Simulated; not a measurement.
All numbers below come from DFT PBE, scalar-relativistic, plane waves, PAW. All cells share a 420 eV cutoff and Γ-centred k meshes spaced at most about 0.3 Å⁻¹ (about 0.25 or finer for metals, 2π included). No spin polarisation.

Each guess is relaxed in cell and atoms at zero pressure, on a coarse mesh first where it starts far from rest and then on a converged one. The steps can't lower the symmetry of the start, but it can rise. Energies are static (0 K, no zero-point motion).

Two unrelaxed guesses for CaZr3N2:

A.

```
CELL_PARAMETERS angstrom
5.65158 0.00000 0.00000
-2.82579 4.89441 0.00000
0.00000 0.00000 3.23757
ATOMIC_POSITIONS crystal
Ca 0.00000 0.00000 0.00000
Zr 0.50000 0.00000 0.50000
Zr 0.50000 0.50000 0.50000
Zr 0.00000 0.50000 0.50000
N 0.33333 0.66667 0.00000
N 0.66667 0.33333 0.00000
```

B.

```
CELL_PARAMETERS angstrom
3.00599 1.73551 2.99505
-3.00599 1.73551 2.99505
0.00000 -3.47102 2.99505
ATOMIC_POSITIONS crystal
Ca 0.00000 0.00000 0.00000
Zr 0.50000 0.50000 0.00000
Zr 0.00000 0.50000 0.50000
Zr 0.50000 0.00000 0.50000
N 0.74508 0.74508 0.74508
N 0.25492 0.25492 0.25492
```

Task: Which guess leads to the lower structure, and by how much?

Result: A ends lower, by 120 meV/atom. A: P6/mmm at 14.9 Å³/atom → P6/mmm at 17.0 Å³/atom; B: R-3m at 15.6 Å³/atom → R-3m at 20.6 Å³/atom. Counting N atoms around Ca and Zr (those within 1.25 times the shortest such distance or 1.15 times the sum of covalent radii, 1.27 where that leaves under three; the shortest distance is added where it exceeds 1.18 times the sum of covalent radii), the end of A has Ca 6 from 3.5 Å, Zr 4 and the end of B has Ca 2, Zr 2. End of A. Conventional cell: a = 6.135 Å, c = 3.128 Å. Ca has 2 Ca at 3.13 Å, 12 Zr at 3.44 Å and 6 N at 3.54 Å; around Zr lie 4 N at 2.36 Å, 6 Zr at 3.07–3.13 Å and 4 Ca at 3.44 Å; N is surrounded by 6 Zr at 2.36 Å, 2 N at 3.13 Å, 3 N at 3.54 Å and 3 Ca at 3.54 Å. End of B. Conventional cell: a = 7.103 Å, c = 8.492 Å. Around Ca lie 2 N at 2.40 Å and 12 Zr at 3.50–3.55 Å; Zr is surrounded by 2 N at 2.10 Å, 4 Ca at 3.50–3.55 Å and 8 Zr at 3.50–3.55 Å; N is surrounded by 3 Zr at 2.10 Å and 1 Ca at 2.40 Å.

Ends held by symmetry can be saddle points.
